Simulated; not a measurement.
An input:

```yaml
crystal:
  lattice:
    - [3.2368659926, -1.8982235619, 0.0]
    - [3.2368659926, 1.8982235619, 0.0]
    - [0.0, 0.0, 8.2409719599]
  atoms:
    - { symbol: Br, position: [0.8406697425, 0.1593302575, 0.120921309] }
    - { symbol: Br, position: [0.6593302575, 0.3406697425, 0.620921309] }
    - { symbol: Br, position: [0.1593302575, 0.8406697425, 0.879078691] }
    - { symbol: Br, position: [0.3406697425, 0.6593302575, 0.379078691] }
hamiltonian:
  xc: lda
  pseudopotentials:
    kind: paw
    paw:
      Br: "pseudopotentials/Br.paw"
basis:
  ecutwfc: 420
  fft_grid_basis: typed
kpoints:
  mp_grid: { grid: [9, 9, 4], shift: [0, 0, 0] }
magnetization:
  spin_polarized: false
scf:
  occupations: { method: fermi_dirac, width: 0.05 }
output:
  stress: true
```

and its output:

```
Warning: the record states the generating functional pbe (its physics header spells it `PBE`), which answers neither for hamiltonian.xc's functional nor for the lda family's — results may be inconsistent (PPs are generated against a specific XC)
Engine: dft, aarch64-unknown-linux-gnu
Pseudopotentials: kind: paw
Pseudopotential: Br, paw, valence charge 7, recommended cutoff 420 eV (normal) 
Functional definition: SPW92
  exchange = slater_x
  correlation = pw_c
Crystal: 4 atoms, lattice volume = 101.270 Å³
Basis set: ecut = 420 eV, 2003 PW (Γ)
Bands: 18, of which v1, the nominal top of the filled ones, is band 14 counted from 1 (13 counted from 0)
Symmetry: 8 space group operations
Space group: Cmce (ITA 64), of the structure as read, at distance tolerance 4.7e-5 Å
k-points: 75 of 324
Non-local potential: Br, projectors of the file, l = 0: 2, l = 1: 2, l = 2: 2
PAW form: soft (Blöchl's): semilocal exchange-correlation on the pseudo side does not see the compensation charge
PAW frozen core: Br, regenerated for the run's functional, and the local potential with it (the file was generated under x = pbe(κ = 0.804, μ = 0.2195149727645171), c = pbe(β = 0.06672455060314922))
PAW one-centre angular grid: Br, 110 points (default); XC on 64 Gauss nodes
Initial density: superposition of atomic densities (neutral atoms: chi_scale 0, normalization atom), corrected by the library's trained network
Initial wavefunctions: pseudopotential atomic-orbital guess
Functional: x = slater, c = lda
SCF iter   1: F=—  HF=-10775.259544 eV  |F-HF|=—  |Δ(HF+E_count)|=         —  Δρ=5.02e-3  dr2=1.27e-2  ethr=1.77e-3  ⟨swp⟩=6.6  Hψ=8073  notcnv=0
SCF iter   2: F=—  HF=-10775.258236 eV  |F-HF|=—  |Δ(HF+E_count)|=   1.31e-3  Δρ=2.79e-3  dr2=4.06e-3  ethr=4.53e-5  ⟨swp⟩=2.2  Hψ=2724  notcnv=0
SCF iter   3: F=—  HF=-10775.257714 eV  |F-HF|=—  |Δ(HF+E_count)|=   5.22e-4  Δρ=2.89e-4  dr2=1.11e-4  ethr=1.45e-5  ⟨swp⟩=2.1  Hψ=2401  notcnv=0
SCF iter   4: F=—  HF=-10775.257689 eV  |F-HF|=—  |Δ(HF+E_count)|=   2.50e-5  Δρ=9.06e-5  dr2=8.09e-6  ethr=3.98e-7  ⟨swp⟩=2.3  Hψ=2402  notcnv=0
SCF iter   5: F=—  HF=-10775.257691 eV  |F-HF|=—  |Δ(HF+E_count)|=   1.74e-6  Δρ=1.68e-5  dr2=2.62e-7  ethr=2.89e-8  ⟨swp⟩=2.3  Hψ=2239  notcnv=0
SCF iter   6: F=-10775.257691 eV  HF=-10775.257691 eV  |F-HF|=4.26e-9  |Δ(HF+E_count)|=   6.82e-8  Δρ=3.78e-6  dr2=1.55e-8  ethr=3.57e-10  ⟨swp⟩=5.6  Hψ=5659  notcnv=0
SCF 1 converged in 6 iterations: F = -10775.257691 eV  dr2 = 1.55e-8
SCF converged after 6 iterations
Free energy (F): -10775.257691 eV
Harris-Foulkes:  -10775.257691 eV  (|F-HF|=4.26e-9)
Internal energy: -10775.257691 eV  (E = F + TS)
E sigma→0 (E₀):  -10775.257691 eV
Entropy (-TS):   -0.000000 eV (-0.000 meV/atom)
Fermi energy:    5.297296 eV
--- Per-component energies (eV) ---
  E_band       = -45.695787
  E_kinetic    = 534.655261
  E_local      = -739.746378  (includes V_loc(G=0)·N_el)
  E_nonlocal   = 288.604701
  E_hartree    = 168.962263
  E_xc         = -1042.399151
  E_vxc        = -416.729482  (∫ρ·V_xc dr)
  E_paw        = -8644.689292  (= ΣΔE_a)
  E_vpaw       = -50.404197  (= ΣTr[D̂ρ^β])
  E_aug_tail   = -0.000000  (compensation charges beyond the density's cutoff)
  E_ewald      = -1341.471139
  E_core_change = 0.826045  (= ΣΔE_core)
  E_smearing   = -0.000000  (= −TS)
  E_closure    = -0.000000  (closes the sum)
  Σ components = -10775.257691   (vs F -10775.257691, Δ=0.00e0)
--- Stress (GPa, compression-positive) ---
        0.962817       0.000000       0.000000
        0.000000       4.658795       0.000000
        0.000000       0.000000       7.715110
  P = ⅓ Tr σ = 4.4456 GPa (44.456 kbar)
```

Cost: a run of the calculation behind this (4 atoms in its input) took 3.2 s on 4 threads (processor not recorded). The program was a development build.
